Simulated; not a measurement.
# Formation energy of TiSe in the NiAs-type structure

Computed with an electronic-structure code (plane waves, PAW, 420 eV cutoff): PBE, scalar-relativistic, collinear spin, 12×12×6 k-mesh, Gaussian smearing of 0.05 eV; PAW files: the program's generated set soft_2.

The Crystallography Open Database holds a cell of this formula and space group, from which this one stands far in volume, proportions or bonds. The database's entry of this formula in the relaxed cell's space group, P6_3/mmc, has axes of 3.559 × 3.559 × 6.220 Å and 17.06 Å³/atom (1963), the relaxed one 3.416 × 3.416 × 6.823 Å and 17.24.

It takes space group P6_3/mmc (No. 194, hexagonal). Conventional cell: a = 3.416 Å, b = 3.416 Å, c = 6.823 Å, α = 90.00°, β = 90.00°, γ = 120.00°. Ti (site symmetry -3m) has 6 Se at 2.61 Å as nearest neighbours. Se (site symmetry -6m2) has 6 Ti at 2.61 Å as nearest neighbours. (Shells end 15 % past the nearest neighbour.)

The elements were computed in their standard states with the same datasets, cutoff and functional. Absolute energies hang on the potentials; compare differences alone.

Energy of the relaxed cell (4 atoms, smearing extrapolated to zero): -15941.872 eV. Elements, in eV/atom: Ti -2499.667, Se -5469.079.

What is the formation energy?

[-15941.872 − (2 × -2499.667 + 2 × -5469.079)] / 4 = -1.09 eV/atom, or -106 kJ per mole of atoms.

The value is for 0 K, without zero-point energy. Uncorrected semilocal values for oxides, chalcogenides and halides often miss by tenths of an eV an atom. A negative value shows stability against the elements alone, not against other compounds or structures.

Timing: the run behind this (4 atoms in its input, 2 SCF iterations) took 42 s on 2 threads of Arm Neoverse V2, with a peak memory of 0.83 GiB. Command: `dft run input.yaml --threads 2 --pin off --max-ram 2662MiB --backend cpu --events-out ev --progress --plain --runs-dir out`. The host was shared, so the time is rough. The program was a development build.
